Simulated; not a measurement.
zincblende-structured PdSb

Method: PBEsol, scalar-relativistic; no spin polarisation; PAW, 420 eV, Γ-centred 10×10×10 mesh, 0.05 eV Gaussian smearing; PAW files: the program's generated set soft_2.

```yaml
crystal:
  lattice:
    - [0.00000, 2.95795, 2.95795]
    - [2.95795, 0.00000, 2.95795]
    - [2.95795, 2.95795, 0.00000]
  atoms:
    - { symbol: Pd, position: [0.00000, 0.00000, 0.00000] }
    - { symbol: Sb, position: [0.25000, 0.25000, 0.25000] }
```

This is a trial structure; measured cells of the compound in the Crystallography Open Database are in space group P63/mmc.

The run above is the reference. The same cell was run again with other input settings; several of them aren't fit for production, so the rows show the settings' effect and aren't properties of the material.

| keys changed | outcome | ΔE (meV/atom) | P (GPa) | gap on the mesh (eV) | cell moment (μB) | largest force component (eV/Å) | SCF iterations | rough core-seconds | new warnings |
| --- | --- | --- | --- | --- | --- | --- | --- | --- | --- |
| none (reference) | converged | 0.0 | 0.0 | metal | – | 0.000 | – | – | – |
| accuracy: "medium"; kpoints.mp_grid.grid: [10, 10, 10] → [12, 12, 12] | converged | 4.9 | 0.2 | metal | – | 0.000 | 6 | 10 | – |
| basis.ecutrho_ratio: 4 → 6 | converged | 0.0 | 0.0 | metal | – | 0.000 | 6 | 7 | – |
| basis.xc_grid: 2 | converged | 0.0 | 0.0 | metal | – | 0.000 | 6 | 7 | – |

These changes also left energy (to 0.1 meV/atom), pressure, gap, moment and forces as in the reference: scf.mixing.preconditioner: "kerker" | accuracy: "low"; scf.occupations.method: "gaussian" → "methfessel_paxton"; scf.occupations.width: 0.05 → 0.005 | scf.convergence.dr2_threshold: 1e-05; scf.algorithm: "density_mixing".

ΔE is the energy with the smearing extrapolated to zero. It is left out where the change alters the Hamiltonian or the spin treatment. The varied runs start from atomic densities (corrected by the program's trained start where that serves), with the default search for lower states unless a row changes it.

What happens with these changes: hamiltonian.xc: "pbesol" → "revpbe"?

outcome converged, P (GPa) 5.4, gap on the mesh (eV) metal, largest force component (eV/Å) 0.000, SCF iterations 6, rough core-seconds 10.

What happens with these changes: scf.initial_density.chi_scale: 0.3; basis.ecutwfc: 420 → "44.1 Ry"?

outcome converged, ΔE (meV/atom) -2.1, P (GPa) 0.0, gap on the mesh (eV) metal, largest force component (eV/Å) 0.000, SCF iterations 8, rough core-seconds 15.

Changing scf.mixing.preconditioner only steers the path to self-consistency, so the energy stays within 0.5 meV/atom.

Of the reference: Spin–orbit coupling, which matters for such heavy elements, is left out. The cell is a metal with an odd number of electrons, and spin polarisation wasn't tried.
